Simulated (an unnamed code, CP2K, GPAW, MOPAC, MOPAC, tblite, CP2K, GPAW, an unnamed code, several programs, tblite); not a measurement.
# SnGeTe2 from cheap methods to r2SCAN

Aim: run SnGeTe2 through methods of unlike cost and see what each gets.

Computed with MOPAC, tblite, CP2K, GPAW, the unnamed code (versions at each run) (no spin polarisation, static lattice; gaps from single points on the cell relaxed beforehand with r²SCAN, unless a step's input says otherwise).

### 1 The structure to begin with

Symmetry: R-3m, No. 166, trigonal system. The conventional cell has a = 4.362 Å, b = 4.362 Å, c = 21.444 Å, α = 90.00°, β = 90.00°, γ = 120.00°. Ge (site symmetry -3m) is surrounded by 6 Te at 3.02 Å. Sn (site symmetry -3m) is surrounded by 6 Te at 3.16 Å. Te (site symmetry 3m) is surrounded by 3 Ge at 3.02 Å and 3 Sn at 3.16 Å.

As a file:

```cif
data_structure
_symmetry_space_group_name_H-M 'R-3m:H'
_symmetry_Int_Tables_number 166
_cell_length_a 4.3619
_cell_length_b 4.3619
_cell_length_c 21.4438
_cell_angle_alpha 90.000
_cell_angle_beta 90.000
_cell_angle_gamma 120.000
_cell_volume 353.34
loop_
_atom_site_label
_atom_site_type_symbol
_atom_site_symmetry_multiplicity
_atom_site_Wyckoff_symbol
_atom_site_fract_x
_atom_site_fract_y
_atom_site_fract_z
_atom_site_occupancy
Ge1 Ge 3 a 0.00000 0.00000 0.00000 1
Sn1 Sn 3 b 0.66667 0.33333 0.83333 1
Te1 Te 6 c 0.33333 0.66667 0.92246 1
```

The structure type (ordered alloy on rocksalt lattice) is imposed and need not be the compound's stable one.

### 2 PM7 (semi-empirical, MOPAC 23.2.5)

The gap of PM6 and PM7 is a difference of Hartree-Fock-like orbital energies, with no screening; it often comes out too large, and it hangs on the parameters.

run.mop

```
PM7 1SCF GRADIENTS AUX(PRECISION=6) THREADS=1
crystal as a cluster of 3x3x1 conventional cells

Ge 2.180966 1 1.259181 1 7.147926 1
Sn 0.000000 1 0.000000 1 10.721889 1
Te 0.000000 1 0.000000 1 5.485157 1
Te 0.000000 1 0.000000 1 15.958620 1
Ge -0.000000 1 5.036725 1 7.147926 1
Sn -2.180966 1 3.777544 1 10.721889 1
Te -2.180966 1 3.777544 1 5.485157 1
Te -2.180966 1 3.777544 1 15.958620 1
Ge -2.180966 1 8.814270 1 7.147926 1
Sn -4.361932 1 7.555088 1 10.721889 1
Te -4.361932 1 7.555088 1 5.485157 1
Te -4.361932 1 7.555088 1 15.958620 1
Ge 6.542898 1 1.259181 1 7.147926 1
Sn 4.361932 1 0.000000 1 10.721889 1
Te 4.361932 1 0.000000 1 5.485157 1
Te 4.361932 1 0.000000 1 15.958620 1
Ge 4.361932 1 5.036725 1 7.147926 1
Sn 2.180966 1 3.777544 1 10.721889 1
Te 2.180966 1 3.777544 1 5.485157 1
Te 2.180966 1 3.777544 1 15.958620 1
Ge 4.361932 1 2.518363 1 14.295852 1
Sn 2.180966 1 1.259181 1 17.869815 1
Te 2.180966 1 1.259181 1 12.633083 1
Te 2.180966 1 1.259181 1 1.662768 1
Ge 2.180966 1 8.814270 1 7.147926 1
Sn 0.000000 1 7.555088 1 10.721889 1
Te 0.000000 1 7.555088 1 5.485157 1
Te 0.000000 1 7.555088 1 15.958620 1
Ge 2.180966 1 6.295907 1 14.295852 1
Sn 0.000000 1 5.036725 1 17.869815 1
Te 0.000000 1 5.036725 1 12.633083 1
Te 0.000000 1 5.036725 1 1.662768 1
Ge 2.180966 1 3.777544 1 0.000000 1
Sn 0.000000 1 2.518363 1 3.573963 1
Te 0.000000 1 2.518363 1 19.781009 1
Te 0.000000 1 2.518363 1 8.810694 1
Ge -0.000000 1 10.073451 1 14.295852 1
Sn -2.180966 1 8.814270 1 17.869815 1
Te -2.180966 1 8.814270 1 12.633083 1
Te -2.180966 1 8.814270 1 1.662768 1
Ge 0.000000 1 7.555088 1 0.000000 1
Sn -2.180966 1 6.295907 1 3.573963 1
Te -2.180966 1 6.295907 1 19.781009 1
Te -2.180966 1 6.295907 1 8.810694 1
Ge 4.361932 1 0.000000 1 0.000000 1
Sn -4.361932 1 10.073451 1 3.573963 1
Te -4.361932 1 10.073451 1 19.781009 1
Te -4.361932 1 10.073451 1 8.810694 1
Ge 10.904831 1 1.259181 1 7.147926 1
Sn 8.723864 1 0.000000 1 10.721889 1
Te 8.723864 1 0.000000 1 5.485157 1
Te 8.723864 1 0.000000 1 15.958620 1
Ge 8.723864 1 5.036725 1 7.147926 1
Sn 6.542898 1 3.777544 1 10.721889 1
Te 6.542898 1 3.777544 1 5.485157 1
Te 6.542898 1 3.777544 1 15.958620 1
Ge 8.723864 1 2.518363 1 14.295852 1
Sn 6.542898 1 1.259181 1 17.869815 1
Te 6.542898 1 1.259181 1 12.633083 1
Te 6.542898 1 1.259181 1 1.662768 1
Ge 6.542898 1 8.814270 1 7.147926 1
Sn 4.361932 1 7.555088 1 10.721889 1
Te 4.361932 1 7.555088 1 5.485157 1
Te 4.361932 1 7.555088 1 15.958620 1
Ge 6.542898 1 6.295907 1 14.295852 1
Sn 4.361932 1 5.036725 1 17.869815 1
Te 4.361932 1 5.036725 1 12.633083 1
Te 4.361932 1 5.036725 1 1.662768 1
Ge 6.542898 1 3.777544 1 0.000000 1
Sn 4.361932 1 2.518363 1 3.573963 1
Te 4.361932 1 2.518363 1 19.781009 1
Te 4.361932 1 2.518363 1 8.810694 1
Ge 4.361932 1 10.073451 1 14.295852 1
Sn 2.180966 1 8.814270 1 17.869815 1
Te 2.180966 1 8.814270 1 12.633083 1
Te 2.180966 1 8.814270 1 1.662768 1
Ge 4.361932 1 7.555088 1 0.000000 1
Sn 2.180966 1 6.295907 1 3.573963 1
Te 2.180966 1 6.295907 1 19.781009 1
Te 2.180966 1 6.295907 1 8.810694 1
Ge 8.723864 1 0.000000 1 0.000000 1
Sn 0.000000 1 10.073451 1 3.573963 1
Te 0.000000 1 10.073451 1 19.781009 1
Te 0.000000 1 10.073451 1 8.810694 1
Ge 0.000000 1 2.518363 1 14.295852 1
Sn 10.904831 1 1.259181 1 17.869815 1
Te 10.904831 1 1.259181 1 12.633083 1
Te 10.904831 1 1.259181 1 1.662768 1
Ge -2.180966 1 6.295907 1 14.295852 1
Sn 8.723864 1 5.036725 1 17.869815 1
Te 8.723864 1 5.036725 1 12.633083 1
Te 8.723864 1 5.036725 1 1.662768 1
Ge -2.180966 1 3.777544 1 0.000000 1
Sn 8.723864 1 2.518363 1 3.573963 1
Te 8.723864 1 2.518363 1 19.781009 1
Te 8.723864 1 2.518363 1 8.810694 1
Ge -4.361932 1 10.073451 1 14.295852 1
Sn 6.542898 1 8.814270 1 17.869815 1
Te 6.542898 1 8.814270 1 12.633083 1
Te 6.542898 1 8.814270 1 1.662768 1
Ge -4.361932 1 7.555088 1 0.000000 1
Sn 6.542898 1 6.295907 1 3.573963 1
Te 6.542898 1 6.295907 1 19.781009 1
Te 6.542898 1 6.295907 1 8.810694 1
Ge 0.000000 1 0.000000 1 0.000000 1
Sn 4.361932 1 10.073451 1 3.573963 1
Te 4.361932 1 10.073451 1 19.781009 1
Te 4.361932 1 10.073451 1 8.810694 1
Tv 13.085797 1 0.000000 1 0.000000 1
Tv -6.542898 1 11.332632 1 0.000000 1
Tv 0.000000 1 0.000000 1 21.443777 1
```

The run is started by

```sh
$ mopac run.mop
```

The log of the run, cut to the lines that bear on the results:

```text
[...]
           Empirical Formula: Ge27 Sn27 Te54  =   108 atoms
[...]
     SCF FIELD WAS ACHIEVED
[...]
                                                       MOPAC v23.2.5 Linux
          FINAL HEAT OF FORMATION =      -1631.64781 KCAL/MOL =   -6826.81444 KJ/MOL
          H.o.F. per unit cell    =        -60.43140 KCAL, for 27 unit cells, unit cell = Ge1 Sn1 Te2
          GRADIENT NORM           =       1561.74198          =       150.27870 PER ATOM
          IONIZATION POTENTIAL    =          2.980075 EV
          HOMO LUMO ENERGIES (EV) =         -2.980  1.427
          NO. OF FILLED LEVELS    =        270
          MOLECULAR WEIGHT        =      12054.9600         POINT GROUP:  C1
          VOLUME OF UNIT CELL     =       3180.038 CUBIC ANGSTROMS
          DENSITY                 =          6.295 GRAMS/CC
                              A   =         13.086 ANGSTROMS
                              B   =         13.086 ANGSTROMS
                              C   =         21.444 ANGSTROMS
[...]
                             CARTESIAN COORDINATES
   1   Ge        2.180966000     1.259181000     7.147926000
   2   Sn        0.000000000     0.000000000    10.721889000
   3   Te        0.000000000     0.000000000     5.485157000
   4   Te        0.000000000     0.000000000    15.958620000
   5   Ge       -0.000000000     5.036725000     7.147926000
   6   Sn       -2.180966000     3.777544000    10.721889000
   7   Te       -2.180966000     3.777544000     5.485157000
   8   Te       -2.180966000     3.777544000    15.958620000
   9   Ge       -2.180966000     8.814270000     7.147926000
  10   Sn       -4.361932000     7.555088000    10.721889000
  11   Te       -4.361932000     7.555088000     5.485157000
  12   Te       -4.361932000     7.555088000    15.958620000
  13   Ge        6.542898000     1.259181000     7.147926000
[...]
              NET ATOMIC CHARGES AND DIPOLE CONTRIBUTIONS
  ATOM NO.   TYPE          CHARGE      No. of ELECS.   s-Pop       p-Pop
    1         Ge           0.785378        3.2146     1.99807     1.21655
    2         Sn           0.807054        3.1929     1.94837     1.24457
    3         Te          -0.796219        6.7962     1.80738     4.98884
    4         Te          -0.796214        6.7962     1.80738     4.98884
    5         Ge           0.785378        3.2146     1.99807     1.21655
    6         Sn           0.807054        3.1929     1.94837     1.24457
    7         Te          -0.796219        6.7962     1.80738     4.98884
    8         Te          -0.796214        6.7962     1.80738     4.98884
    9         Ge           0.785378        3.2146     1.99807     1.21655
   10         Sn           0.807054        3.1929     1.94837     1.24457
   11         Te          -0.796219        6.7962     1.80738     4.98884
   12         Te          -0.796214        6.7962     1.80738     4.98884
[...]
 * JOB ENDED NORMALLY *
[...]
```

Gap 4.41 eV. The 108 atoms of the cluster fold only a few k-points onto the zone centre, so gap and energy may not be converged in the cluster's size.

Further single points at scaled volumes (the reference cell, shape and fractional coordinates held; logs not shown):

```
volume (Å³/atom)  energy (meV/atom, from the lowest)
           25.91                                 0.0
           27.68                               159.6
           29.44                               405.8
           31.21                               701.3
           32.98                              1019.9
```

The lowest point lies at the end of the range, so no fit is made.

### 3 PBE/single-zeta (small basis, GPAW 26.7.0)

A small atomic basis brings errors of its own in gap and pressure, and the grid adds noise to the pressure.

run.py

```python
import json
from ase import Atoms
from gpaw import GPAW, PW, FermiDirac

atoms = Atoms(['Ge', 'Sn', 'Te', 'Te'],
              cell=[[2.180966, 1.259181, 7.147926], [-2.180966, 1.259181, 7.147926], [0.0, -2.518363, 7.147926]],
              scaled_positions=[[1.0, 0.0, 0.0], [0.5, 0.5, 0.5], [0.255792, 0.255792, 0.255792], [0.744208, 0.744208, 0.744208]],
              pbc=True)
calc = GPAW(mode='lcao', basis='sz(dzp)', h=0.2, xc='PBE', kpts={'size': (4, 4, 4), 'gamma': True},
            occupations=FermiDirac(0.02), maxiter=100, legacy_gpaw=True, txt='gpaw.txt')
atoms.calc = calc
res = {'energy': atoms.get_potential_energy(force_consistent=True)}
res['electrons'] = calc.get_number_of_electrons()
res['k'] = calc.get_ibz_k_points().tolist()
res['levels'] = [calc.get_eigenvalues(kpt=i).tolist() for i in range(len(res['k']))]
points = [[0.0, 0.0, 0.0], [0.5, 0.5, 0.5], [0.812645, 0.187355, 0.5], [0.5, -0.187355, 0.187355], [0.5, 0.0, 0.0], [0.343677, -0.343677, 0.0], [0.656323, 0.0, 0.343677], [0.5, 0.0, 0.5], [0.0, 0.5, 0.5]]
bands = calc.fixed_density(kpts=points, symmetry='off', txt='bands.txt')
res['points'] = [bands.get_eigenvalues(kpt=i).tolist() for i in range(len(points))]
json.dump(res, open('results.json', 'w'))
print('free energy (eV):', round(res['energy'], 5))
```

The run is started by

```sh
$ python run.py
```

The log of the run, cut to the lines that bear on the results:

```text
[...]
    cutoffs:
[...]
  Total Charge: 0.000000
[...]
Number of atoms: 4
[...]
Number of bands in calculation: 21
Number of valence electrons: 30
[...]
iter:   1   -12.209978        c
[...]
iter:   7   -12.141456c       c -4.11c
Converged after 7 iterations.
Dipole moment: (0.000000, -0.000004, -3.125016) |e|*Ang
Energy contributions relative to reference atoms: (reference = -594689.698027)
Kinetic:       +101.230063
Potential:      -93.783990
External:        +0.000000
XC:             -20.062125
Entropy (-ST):   -0.000102
Local:           +0.474647
SIC:             +0.000000
--------------------------
Free energy:    -12.141507
Extrapolated:   -12.141456
[...]
 Kpt  Band  Eigenvalues  Occupancy
  0    13      4.95123    2.00000
  0    14      6.63826    1.99172
  0    15      6.89637    0.00119
  0    16      7.03389    0.00000
  1    13      4.73605    2.00000
  1    14      5.83653    2.00000
  1    15      7.47094    0.00000
  1    16      8.56535    0.00000
Fermi level: 6.74793
Gap: 0.221 eV
Transition (v -> c):
  (s=0, k=0, n=14, [0.00, 0.00, 0.00]) -> (s=0, k=21, n=15, [0.50, 0.50, 0.00])
Direct/indirect transitions are different
Direct gap: 0.229 eV
Transition at: (s=0, k=16, n=14, [0.50, 0.00, 0.50])
free energy (eV): -12.14151
```

Gap 0.22 eV.

### 4 PBE/SZV (small basis, CP2K 2026.2)

run.inp

```
&GLOBAL
 PROJECT run
 RUN_TYPE ENERGY_FORCE
 PRINT_LEVEL LOW
&END GLOBAL
&FORCE_EVAL
 METHOD QS
 STRESS_TENSOR ANALYTICAL
 &DFT
  BASIS_SET_FILE_NAME BASIS_MOLOPT
  POTENTIAL_FILE_NAME GTH_POTENTIALS
  &QS
   EXTRAPOLATION USE_GUESS
  &END QS
  &MGRID
   CUTOFF 350
   REL_CUTOFF 50
  &END MGRID
  &XC
   &XC_FUNCTIONAL PBE
   &END XC_FUNCTIONAL
  &END XC
  &KPOINTS
   SCHEME MONKHORST-PACK 5 5 5
   SYMMETRY F
   FULL_GRID F
  &END KPOINTS
  &SCF
   ADDED_MOS 10
   EPS_SCF 1e-6
   MAX_SCF 80
   &DIAGONALIZATION
   &END DIAGONALIZATION
   &MIXING
    METHOD BROYDEN_MIXING
    ALPHA 0.3
   &END MIXING
   &SMEAR
    METHOD FERMI_DIRAC
    ELECTRONIC_TEMPERATURE [K] 232
   &END SMEAR
   &PRINT
    &ITERATION_INFO
    &END ITERATION_INFO
   &END PRINT
  &END SCF
  &PRINT
   &BAND_STRUCTURE
    FILE_NAME bands.bs
    ADDED_MOS 6
    &KPOINT_SET
     UNITS B_VECTOR
     SPECIAL_POINT 0.00000000 0.00000000 0.00000000
     NPOINTS 0
    &END KPOINT_SET
    &KPOINT_SET
     UNITS B_VECTOR
     SPECIAL_POINT 0.50000000 0.50000000 0.50000000
     NPOINTS 0
    &END KPOINT_SET
    &KPOINT_SET
     UNITS B_VECTOR
     SPECIAL_POINT 0.81264501 0.18735499 0.50000000
     NPOINTS 0
    &END KPOINT_SET
    &KPOINT_SET
     UNITS B_VECTOR
     SPECIAL_POINT 0.50000000 -0.18735499 0.18735499
     NPOINTS 0
    &END KPOINT_SET
    &KPOINT_SET
     UNITS B_VECTOR
     SPECIAL_POINT 0.50000000 0.00000000 0.00000000
     NPOINTS 0
    &END KPOINT_SET
    &KPOINT_SET
     UNITS B_VECTOR
     SPECIAL_POINT 0.34367749 -0.34367749 0.00000000
     NPOINTS 0
    &END KPOINT_SET
    &KPOINT_SET
     UNITS B_VECTOR
     SPECIAL_POINT 0.65632251 0.00000000 0.34367749
     NPOINTS 0
    &END KPOINT_SET
    &KPOINT_SET
     UNITS B_VECTOR
     SPECIAL_POINT 0.50000000 0.00000000 0.50000000
     NPOINTS 0
    &END KPOINT_SET
    &KPOINT_SET
     UNITS B_VECTOR
     SPECIAL_POINT 0.00000000 0.50000000 0.50000000
     NPOINTS 0
    &END KPOINT_SET
    &KPOINT_SET
     UNITS B_VECTOR
     SPECIAL_POINT 0.25000000 0.00000000 0.00000000
     NPOINTS 0
    &END KPOINT_SET
    &KPOINT_SET
     UNITS B_VECTOR
     SPECIAL_POINT 0.00000000 0.25000000 0.00000000
     NPOINTS 0
    &END KPOINT_SET
    &KPOINT_SET
     UNITS B_VECTOR
     SPECIAL_POINT 0.00000000 0.00000000 0.25000000
     NPOINTS 0
    &END KPOINT_SET
    &KPOINT_SET
     UNITS B_VECTOR
     SPECIAL_POINT 0.25000000 0.25000000 0.00000000
     NPOINTS 0
    &END KPOINT_SET
    &KPOINT_SET
     UNITS B_VECTOR
     SPECIAL_POINT 0.25000000 0.00000000 0.25000000
     NPOINTS 0
    &END KPOINT_SET
    &KPOINT_SET
     UNITS B_VECTOR
     SPECIAL_POINT 0.00000000 0.25000000 0.25000000
     NPOINTS 0
    &END KPOINT_SET
    &KPOINT_SET
     UNITS B_VECTOR
     SPECIAL_POINT 0.25000000 0.25000000 0.25000000
     NPOINTS 0
    &END KPOINT_SET
   &END BAND_STRUCTURE
  &END PRINT
 &END DFT
 &SUBSYS
  &CELL
   A 7.57858788 0.00000000 0.00000000
   B 6.32331097 4.17740739 0.00000000
   C 6.32331097 1.90010345 3.72026066
  &END CELL
  &COORD
   SCALED
   Ge 1.00000000 0.00000000 0.00000000
   Sn 0.50000000 0.50000000 0.50000000
   Te 0.25579249 0.25579249 0.25579249
   Te 0.74420751 0.74420751 0.74420751
  &END COORD
  &KIND Ge
   BASIS_SET SZV-MOLOPT-SR-GTH
   POTENTIAL GTH-PBE
  &END KIND
  &KIND Sn
   BASIS_SET SZV-MOLOPT-SR-GTH
   POTENTIAL GTH-PBE
  &END KIND
  &KIND Te
   BASIS_SET SZV-MOLOPT-SR-GTH
   POTENTIAL GTH-PBE
  &END KIND
 &END SUBSYS
 &PRINT
  &STRESS_TENSOR
  &END STRESS_TENSOR
  &FORCES
  &END FORCES
 &END PRINT
&END FORCE_EVAL
```

The run is started by

```sh
$ cp2k.psmp -i run.inp
```

The log of the run, cut to the lines that bear on the results:

```text
[...]
 CP2K| version string:                                       CP2K version 2026.2
[...]
                             - Atoms:                                          4
[...]
                             - Spherical basis functions:                     16
[...]
 Number of electrons:                                                         20
[...]
     1 NoMix/Diag. 0.30E+00     0.47917610       -23.4494092291 -2.34E+01
[...]
    12 Broy./Diag. 0.30E+00     0.00000071       -23.6213207604 -4.68E-06
  *** SCF run converged in    12 steps ***
[...]
  Overlap energy of the core charge distribution:               0.00000000003200
  Self energy of the core charge distribution:                -51.14189625673284
  Core Hamiltonian energy:                                     11.68631900153821
  Hartree energy:                                              21.77262787993594
  Exchange-correlation energy:                                 -5.93837137557653
  Electronic entropic energy:                                  -0.00000000958216
  Fermi energy:                                                 0.22966776535381
  Total energy:                                               -23.62132076038560
  Total energy (extrapolated to T->0):                        -23.62132075559453
[...]
 ENERGY| Total FORCE_EVAL ( QS ) energy [hartree]            -23.621331785092377
 FORCES| Atomic forces [hartree/bohr]
 FORCES|   Atom     x               y               z               |f|
 FORCES|      1  1.54599656E-07  4.27312440E-08  8.27856853E-08   1.80500644E-07
 FORCES|      2  1.15003274E-07  8.35762066E-08  1.51350445E-07   2.07648001E-07
 FORCES|      3  4.86104195E-04  1.45314415E-04  8.95848713E-05   5.15207742E-04
 FORCES|      4 -4.86373847E-04 -1.45440753E-04 -8.98190528E-05   5.15538547E-04
 FORCES| Sum    -4.81053029E-11 -3.11476178E-11 -4.53371386E-11
 FORCES| Total atomic force                                       7.30735958E-11
[...]
```

Gap 0.35 eV; pressure 6.2 GPa.

Further single points at scaled volumes (the reference cell, shape and fractional coordinates held; logs not shown):

```csv
volume (Å³/atom),"energy (meV/atom, from the lowest)"
25.91,311.0
27.68,152.6
29.44,57.6
31.21,10.7
32.98,0.0
```

A third-order Birch-Murnaghan fit gives V₀ = 32.70 Å³ an atom and B₀ = 48 GPa, with shape and fractional coordinates held.

### 5 coarse PBE (low cutoff and mesh, the unnamed code)

input.yaml

```yaml
crystal:
  lattice:
    - [2.1809661051, 1.2591813679, 7.1479258055]
    - [-2.1809661051, 1.2591813679, 7.1479258055]
    - [0.0, -2.5183627358, 7.1479258055]
  atoms:
    - { symbol: Ge, position: [1.0, 0.0, 0.0] }
    - { symbol: Sn, position: [0.5, 0.5, 0.5] }
    - { symbol: Te, position: [0.2557924949, 0.2557924949, 0.2557924949] }
    - { symbol: Te, position: [0.7442075051, 0.7442075051, 0.7442075051] }
kpoints:
  mp_grid: { grid: [4, 4, 4] }
  band_path:
    path:
      - [0.0, 0.0, 0.0]
      - [0.5, 0.5, 0.5]
      - [0.8126450123, 0.1873549877, 0.5]
      - [0.5, -0.1873549877, 0.1873549877]
      - [0.5, 0.0, 0.0]
      - [0.3436774938, -0.3436774938, 0.0]
      - [0.6563225062, 0.0, 0.3436774938]
      - [0.5, 0.0, 0.5]
      - [0.0, 0.5, 0.5]
    npoints: 1
hamiltonian:
  xc: pbe
scf:
  occupations: { method: fermi_dirac, width: 0.02 }
  n_extra_bands: 5
output:
  forces: true
  stress: true
  eigenvalues: true
basis:
  ecutwfc: 260
```

The run is started by

```sh
$ dft run input.yaml --threads 2 --pin off --max-ram 2764MiB --backend cpu --events-out ev --progress --plain --runs-dir out
```

The log of the run, cut to the lines that bear on the results:

```text
Warning: basis.ecutwfc = 260 eV is below the records' recommended 420 eV, and the density's cutoff is lower with it unless basis.ecutrho_ratio is high enough to keep the records' density cutoff: compare with a run at a higher cutoff
Warning: RAYON_NUM_THREADS=2 ignored (pool sized by the plan → 2); use --threads N
[...]
scf.n_extra_bands = 5 over 30 filled bands (N_el = 60.0): the run solves 35 bands
[...]
Pseudopotentials: kind: paw
Pseudopotential: Ge, paw, valence charge 14, recommended cutoff 420 eV (normal), Ge.paw
Pseudopotential: Sn, paw, valence charge 14, recommended cutoff 420 eV (normal), Sn.paw
Pseudopotential: Te, paw, valence charge 16, recommended cutoff 420 eV (normal), Te.paw
Functional definition: PBE
[...]
Crystal: 4 atoms, lattice volume = 117.779 Å³
Basis set: ecut = 260 eV, 1105 PW (Γ), FFT grids on a1−a3, a2−a3, a3, exchange–correlation on 48×48×80 points (8 copies of the dense FFT grid, shifted against one another)
[...]
Space group: R-3m (ITA 166), of the structure as read, at distance tolerance 4.9e-5 Å
k-points: 13 of 64
[...]
SCF iter   1: F=—  HF=-24277.714721 eV  |F-HF|=—  |Δ(HF+E_count)|=         —  Δρ=7.72e-3  dr2=2.71e-2  ethr=1.77e-3  ⟨swp⟩=6.5  Hψ=1721  notcnv=0
[...]
SCF iter   7: F=-24277.618654 eV  HF=-24277.618654 eV  |F-HF|=3.53e-8  |Δ(HF+E_count)|=   1.26e-7  Δρ=5.97e-6  dr2=6.55e-8  ethr=1.67e-10  ⟨swp⟩=7.8  Hψ=1657  notcnv=0
[...]
NSCF: frozen V_eff on 9 k-points
SCF converged after 7 iterations
Free energy (F): -24277.618654 eV
[...]
E sigma→0 (E₀):  -24277.618625 eV
Entropy (-TS):   -0.000058 eV (-0.015 meV/atom)
Fermi energy:    9.438810 eV
[...]
--- Forces (eV/Å), atoms counted from 1 ---
  atom   1  Ge     0.00000000     0.00000000     0.00000000
  atom   2  Sn     0.00000000     0.00000000     0.00000000
  atom   3  Te     0.00000000    -0.00000000     0.08699521
  atom   4  Te     0.00000000     0.00000000    -0.08699521
[...]
--- Stress (GPa, compression-positive) ---
        1.068795       0.000000       0.000000
        0.000000       1.068795      -0.000000
        0.000000      -0.000000       0.988089
  P = ⅓ Tr σ = 1.0419 GPa (10.419 kbar)
--- Band table (eV; the first three rows and the last of 13) ---
[...]
```

It took 1.4 s on 2 threads of Arm Neoverse V1, shared host; peak memory 0.34 GiB.

Gap 0.23 eV; pressure 1.0 GPa.

Further single points at scaled volumes (the reference cell, shape and fractional coordinates held; logs not shown):

```
volume (Å³/atom)  energy (meV/atom, from the lowest)
           27.09                                53.2
           28.27                                18.4
           29.44                                10.4
           30.62                                 0.0
           31.80                                 6.9
           32.98                                38.7
```

No fit is made from these points.

(Part 1 of 2 ends here.)
